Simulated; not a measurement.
YbSiH, relaxation

The input file (plane waves):

```yaml
crystal:
  lattice:
    - [-1.984592, 3.170932, 3.477506]
    - [4.004571, 0.02083, 0.001229]
    - [2.017863, 3.324727, -3.60083]
  atoms:
    - { symbol: Si, position: [0.667559, 0.389089, 0.983027] }
    - { symbol: Si, position: [0.011109, 0.385448, 0.328555] }
    - { symbol: H, position: [0.283122, 0.081831, 0.223492] }
    - { symbol: H, position: [0.759243, 0.948873, 0.81859] }
    - { symbol: Yb, position: [0.67998, 0.643214, 0.387501] }
    - { symbol: Yb, position: [0.208864, 0.691351, 0.791726] }
kpoints:
  mp_grid: { grid: [4, 5, 4], shift: [0.0, 0.0, 0.0] }
magnetization:
  spin_polarized: true
scf:
  occupations: { method: fermi_dirac, width: 0.05 }
  lower_state_search: "off"
hamiltonian:
  pseudopotentials: { kind: paw }
  xc: pbe
basis:
  ecutwfc: 420
  fft_grid_basis: typed
relax:
  max_steps: 80
  cell: { p_target: 0.0 }
output:
  forces: true
  stress: true
  eigenvalues: true
  bader: false
  populations: true
  elf: true
  write_potential: true
  volumetric_format: npy
  dos:
    e_range: [-12, 8]
    de: 0.05
    projected: { site_lists: { H: [H], Si: [Si], Yb: [Yb] } }
  write_density: true
checkpoint:
  read: saved_state
```

Launch command:

```bash
dft run input.yaml --threads 2 --pin off --max-ram 4096MiB --backend cpu --events-out ev --progress --plain --runs-dir out
```

Origin of the cell: a cell with some sites substituted, so it need not be a known compound.

The saved state is a converged single point of the same cell.

Output (shortened):

```
Yb: projections on atomic orbitals take those of the free atom [Kr 4d10] 4f14 5s2 5p6 5d0 6s2, of charge +0.00 (hamiltonian.pseudopotentials.projection_atoms); the dataset's partial waves lea […]
band count auto-derived: 36 (N_el = 58.0; filled up to band 29; 35 by the electrons, moments and atoms)
Pseudopotentials: kind: paw
Pseudopotential: Si, paw, valence charge 4, recommended cutoff 420 eV (normal), Si.paw
Pseudopotential: H, paw, valence charge 1, recommended cutoff 420 eV (normal), H.paw
Pseudopotential: Yb, paw, valence charge 24, recommended cutoff 420 eV (normal), Yb.paw
Functional definition: PBE
  exchange = pbe_x(kappa = kappa, mu = beta*pi^2/3)
  correlation = pbe_c(beta = beta)
Crystal: 6 atoms, lattice volume = 92.043 Å³
Basis set: ecut = 420 eV, 1803 PW (Γ), exchange–correlation on 72×54×72 points (8 copies of the dense FFT grid, shifted against one another)
[… 11 lines left out …]
Initial density: read from a saved state, or passed on in memory by an earlier SCF of this step, an earlier step, the calling program or the single point that the run made first
Functional: x = pbe(κ = 0.804, μ = 0.219515), c = pbe(β = 0.066725)
SCF iter   1: F=—  HF=-28891.933556 eV  Δρ=9.82e-4  dr2=2.77e-3  dr2_m=0.00e0  M=0.000 μB ∫|m|=0.000 μB
SCF iter   2: F=—  HF=-28891.934635 eV  Δρ=1.52e-3  dr2=7.43e-3  dr2_m=0.00e0  M=0.000 μB ∫|m|=0.000 μB  recentre
SCF iter   3: F=—  HF=-28891.933809 eV  Δρ=6.60e-4  dr2=1.23e-3  dr2_m=0.00e0  M=0.000 μB ∫|m|=0.000 μB
SCF iter   4: F=—  HF=-28891.934100 eV  Δρ=6.80e-4  dr2=1.66e-3  dr2_m=0.00e0  M=0.000 μB ∫|m|=0.000 μB
SCF iter   5: F=—  HF=-28891.934170 eV  Δρ=2.81e-4  dr2=2.29e-4  dr2_m=0.00e0  M=0.000 μB ∫|m|=0.000 μB
SCF iter   6: F=—  HF=-28891.934350 eV  Δρ=9.85e-5  dr2=3.57e-5  dr2_m=0.00e0  M=0.000 μB ∫|m|=0.000 μB
SCF iter   7: F=—  HF=-28891.934351 eV  Δρ=1.04e-4  dr2=3.40e-5  dr2_m=0.00e0  M=0.000 μB ∫|m|=0.000 μB
SCF iter   8: F=—  HF=-28891.934349 eV  Δρ=5.47e-5  dr2=1.08e-5  dr2_m=0.00e0  M=0.000 μB ∫|m|=0.000 μB
SCF iter   9: F=—  HF=-28891.934349 eV  Δρ=1.20e-5  dr2=3.85e-7  dr2_m=0.00e0  M=0.000 μB ∫|m|=0.000 μB
SCF iter  10: F=—  HF=-28891.934349 eV  Δρ=1.35e-5  dr2=7.11e-7  dr2_m=0.00e0  M=0.000 μB ∫|m|=0.000 μB
SCF iter  11: F=-28891.934349 eV  HF=-28891.934349 eV  Δρ=2.97e-6  dr2=2.94e-8  dr2_m=0.00e0  M=0.000 μB ∫|m|=0.000 μB
relax step   1: F+E_penalty+E_count = -28891.934349 eV  Δ(F+E_penalty+E_count) = +0.000e0 eV  max|allowed force component| = 2.969e0 eV/Å  Δτ_max = 0.0000 Å  P = +8.719 GPa  Ω = 92.043 Å³  (1 […]
relax step   2: F+E_penalty+E_count = -28893.032591 eV  Δ(F+E_penalty+E_count) = -1.098e0 eV  max|allowed force component| = 8.252e-1 eV/Å  Δτ_max = 0.1947 Å  P = +3.439 GPa  Ω = 94.503 Å³  e […]
relax step   3: F+E_penalty+E_count = -28893.515384 eV  Δ(F+E_penalty+E_count) = -4.828e-1 eV  max|allowed force component| = 7.573e-1 eV/Å  Δτ_max = 0.1951 Å  P = +2.560 GPa  Ω = 96.454 Å³ […]
relax step   4: F+E_penalty+E_count = -28893.851921 eV  Δ(F+E_penalty+E_count) = -3.365e-1 eV  max|allowed force component| = 7.888e-1 eV/Å  Δτ_max = 0.1953 Å  P = +2.241 GPa  Ω = 98.861 Å³ […]
relax step   5: F+E_penalty+E_count = -28894.165317 eV  Δ(F+E_penalty+E_count) = -3.134e-1 eV  max|allowed force component| = 6.500e-1 eV/Å  Δτ_max = 0.1954 Å  P = +1.593 GPa  Ω = 100.863 Å³ […]
relax step   6: F+E_penalty+E_count = -28894.282858 eV  Δ(F+E_penalty+E_count) = -1.175e-1 eV  max|allowed force component| = 9.856e-1 eV/Å  Δτ_max = 0.1951 Å  P = +2.394 GPa  Ω = 102.843 Å³ […]
relax step   7: F+E_penalty+E_count = -28894.447328 eV  Δ(F+E_penalty+E_count) = -1.645e-1 eV  max|allowed force component| = 3.789e-1 eV/Å  Δτ_max = 0.2000 Å  P = +0.938 GPa  Ω = 104.727 Å³ […]
relax step   8: F+E_penalty+E_count = -28894.532392 eV  Δ(F+E_penalty+E_count) = -8.506e-2 eV  max|allowed force component| = 1.923e-1 eV/Å  Δτ_max = 0.1951 Å  P = +0.128 GPa  Ω = 106.305 Å³ […]
relax step   9: F+E_penalty+E_count = -28894.578460 eV  Δ(F+E_penalty+E_count) = -4.607e-2 eV  max|allowed force component| = 1.677e-1 eV/Å  Δτ_max = 0.2000 Å  P = -0.218 GPa  Ω = 107.536 Å³ […]
relax step  10: F+E_penalty+E_count = -28894.588364 eV  Δ(F+E_penalty+E_count) = -9.904e-3 eV  max|allowed force component| = 2.777e-1 eV/Å  Δτ_max = 0.0909 Å  P = -0.206 GPa  Ω = 107.758 Å³ […]
relax step  11: F+E_penalty+E_count = -28894.594174 eV  Δ(F+E_penalty+E_count) = -5.810e-3 eV  max|allowed force component| = 9.676e-2 eV/Å  Δτ_max = 0.0955 Å  P = -0.140 GPa  Ω = 109.945 Å³ […]
relax step  12: F+E_penalty+E_count = -28894.600595 eV  Δ(F+E_penalty+E_count) = -6.421e-3 eV  max|allowed force component| = 2.356e-2 eV/Å  Δτ_max = 0.0285 Å  P = +0.020 GPa  Ω = 108.918 Å³ […]
relax step  13: F+E_penalty+E_count = -28894.600935 eV  Δ(F+E_penalty+E_count) = -3.409e-4 eV  max|allowed force component| = 1.181e-2 eV/Å  Δτ_max = 0.0175 Å  P = +0.017 GPa  Ω = 108.826 Å³ […]
relax step  14: F+E_penalty+E_count = -28894.600999 eV  Δ(F+E_penalty+E_count) = -6.400e-5 eV  max|allowed force component| = 1.854e-3 eV/Å  Δτ_max = 0.0039 Å  P = +0.003 GPa  Ω = 108.824 Å³ […]
relax step  15: F+E_penalty+E_count = -28894.614029 eV  Δ(F+E_penalty+E_count) = -1.303e-2 eV  max|allowed force component| = 1.870e-3 eV/Å  Δτ_max = 0.0000 Å  P = +0.111 GPa  Ω = 108.824 Å³  stress off target by 2.01e-1 GPa […]
relax step  16: F+E_penalty+E_count = -28894.614088 eV  Δ(F+E_penalty+E_count) = -5.858e-5 eV  max|allowed force component| = 9.579e-3 eV/Å  Δτ_max = 0.0044 Å  P = -0.002 GPa  Ω = 109.146 Å³ […]
relax step  17: F+E_penalty+E_count = -28894.614246 eV  Δ(F+E_penalty+E_count) = -1.577e-4 eV  max|allowed force component| = 9.574e-3 eV/Å  Δτ_max = 0.0000 Å  P = -0.002 GPa  Ω = 109.146 Å³  stress off target by 1.89e-2 GPa […]
SCF 17 converged in 10 iterations: F = -28894.614246 eV  dr2 = 1.70e-11
basis re-selected at this cell: Δ(F+E_penalty+E_count) = -1.577e-4 eV, ΔP = -0.000 GPa vs the last step (what re-selecting the basis moved, of the pressure what is left beyond the Pulay corre […]
SCF converged after 10 iterations
Magnetization: 0.0000 μB (29.0000 up, 29.0000 down)
Absolute magnetization: 0.0000 μB (∫|ρ↑−ρ↓|)
Spin contamination: 0.0000 ħ² per cell (⟨S²⟩ above its minimum at these occupations)
Per-site moments (μB) at R_I (Å): [(0.0, 0.676396), (0.0, 0.655998), (0.0, 0.655998), (0.0, 0.676396), (0.0, 0.889867), (0.0, 0.900409)]
Free energy (F): -28894.614246 eV
Harris-Foulkes:  -28894.614246 eV  (|F-HF|=2.91e-11)
Internal energy: -28894.585777 eV  (E = F + TS)
E sigma→0 (E₀):  -28894.600011 eV
Entropy (-TS):   -0.028468 eV (-4.745 meV/atom)
Fermi energy:    9.498870 eV
--- Per-component energies (eV) ---
  E_band       = -15.605671
  E_kinetic    = 824.469153
  E_local      = -13784.696328  (includes V_loc(G=0)·N_el)
  E_nonlocal   = 1142.842634
  E_hartree    = 6046.232284
  E_xc         = -458.732905
  E_vxc        = -528.444290  (∫ρ·V_xc dr)
  E_paw        = -15727.801866  (= ΣΔE_a)
  E_vpaw       = 237.760815  (= ΣTr[D̂ρ^β])
  E_aug_tail   = -0.002426  (compensation charges beyond the density's cutoff)
  E_ewald      = -6936.896323
  E_smearing   = -0.028468  (= −TS)
  Σ components = -28894.614246   (vs F -28894.614246, Δ=0.00e0)
--- Forces (eV/Å), atoms counted from 1 ---
  atom   1  Si    -0.002648    -0.000299    -0.000141
  atom   2  Si     0.000681    -0.002235    -0.006134
  atom   3  H     -0.000652    -0.001154     0.000894
  atom   4  H      0.001460    -0.000060     0.000436
  atom   5  Yb     0.000333     0.002191     0.009574
  atom   6  Yb     0.000826     0.001557    -0.004628
  max |Σ_I F_I| component: 1.86e-7 eV/Å
--- Stress (GPa, compression-positive) ---
        0.000464      -0.007098      -0.003482
       -0.007098       0.009072       0.008254
       -0.003482       0.008254      -0.016362
  P = ⅓ Tr σ = -0.0023 GPa (-0.023 kbar)
--- Relaxed structure (15 steps of the walk, 15 accepted, 2 SCFs on fresh bases) ---
  F+E_penalty+E_count = -28894.614246 eV   max|allowed force component| = 9.574e-3 eV/Å   (the final SCF, on the basis selected at the relaxed cell)
  cell:  # Å, volume = 109.1465 Å³
    - [-2.072699, 3.353477, 3.896452]
    - [4.183187, -0.056482, 0.073440]
    - [1.979052, 3.283813, -3.896076]
  atoms:
    - { symbol: Si, position: [0.706107, 0.340374, 0.946107] }
    - { symbol: Si, position: [0.062572, 0.338467, 0.336229] }
    - { symbol: H, position: [0.276573, 0.387407, 0.172166] }
    - { symbol: H, position: [0.654384, 0.702343, 0.944818] }
    - { symbol: Yb, position: [0.664604, 0.635462, 0.362829] }
    - { symbol: Yb, position: [0.245637, 0.735754, 0.770741] }
--- Löwdin populations: 6 sites ---
  site symbol       q [e]    m [muB]
     0     Si      4.0032     0.0000
     1     Si      3.9739     0.0000
     2      H      1.0290     0.0000
     3      H      1.0196     0.0000
     4     Yb     24.0096     0.0000
     5     Yb     23.8311     0.0000
  spilling = 0.002302 (of n_electrons = 58.000000)
```

The starting structure.

Space group P1 (No. 1); the run's cell has a = 5.107 Å, b = 4.005 Å, c = 5.300 Å, α = 67.43°, β = 102.77°, γ = 112.65°. Shortest distances: H–Si 1.97 Å, Si–Si 2.24 Å, Si–Yb 2.42 Å, H–Yb 2.59 Å, Yb–Yb 3.05 Å, H–H 3.05 Å.

The relaxed structure.

Space group P1 (No. 1); the run's cell has a = 5.543 Å, b = 4.184 Å, c = 5.466 Å, α = 70.04°, β = 105.84°, γ = 111.70°. Shortest distances: H–Si 1.59 Å, H–Yb 2.16 Å, H–H 2.43 Å, Si–Si 2.48 Å, Si–Yb 2.94 Å, Yb–Yb 3.35 Å.

```
Free energy lowered by  : 446.6 meV/atom
Volume change           : 18.58 %
Final pressure          : 0.00 GPa
Relaxation steps listed : 17
```

Caveats: f shells without a U or exact exchange are poorly placed; no spin-orbit coupling, though heavy elements are present; spin is on but no moment was typed; the k mesh is coarse if the cell is a metal.

Time: 4.4 min on 2 threads of Arm Neoverse V2 (shared host), peak memory 0.57 GiB, from a saved density.
